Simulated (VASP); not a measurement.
Set up this calculation in VASP 6.6.1, as the native input.

| Quantity | Value |
| --- | --- |
| Task | single point |
| Functional | revPBE |
| Potentials or basis | VASP PAW PBE potentials, release 64 (Fe) |
| Cutoff | 520 eV |
| k mesh | 24 × 24 × 13 |
| Occupations | fermi-dirac, width 0.1 eV |
| Spin | no spin polarisation |
| Dipole correction | no |
| Further INCAR settings | ALGO = Fast; EDIFF = 1e-07; NBANDS = 15 |

The structure of Fe lies in POSCAR:

```
Fe
1.0
    2.4739776775      0.0000000000      0.0000000000
   -1.2369888388      2.1425275171      0.0000000000
    0.0000000000      0.0000000000      3.9125644607
Fe
2
Direct
    0.3333333333      0.6666666667      0.2500000000
    0.6666666667      0.3333333333      0.7500000000
```

This isn't the form of Fe at room conditions, which is bcc.

One way to write it, as run:

INCAR

```
ALGO = Fast
EDIFF = 1E-7
ENCUT = 520
GGA = RE
ISIF = 2
ISMEAR = -1
LASPH = True
LCHARG = False
LREAL = False
LWAVE = False
NBANDS = 15
NELM = 80
PREC = Accurate
SIGMA = 0.1
```

KPOINTS

```
k-points
0
Gamma
  24 24 13
```

Potentials or basis: VASP PAW PBE potentials, release 64 (Fe).

Launch:

```bash
$ cat potpaw_PBE.64/Fe/POTCAR > POTCAR
$ mpirun -np 1 vasp_std > vasp.out
```

It gave:

| Property | Result |
| --- | --- |
| Pressure | -0.4 GPa |
| Band gap on the k mesh | none (metal or under the smearing width) |

Caveat: the PAW data sets were made with another functional, which shifts forces and pressure a little; the run has no spin polarisation.

It took 120 s on 1 thread of Intel(R) Xeon(R) Platinum 8559C (Emerald Rapids) (shared host), peak memory 0.22 GiB.
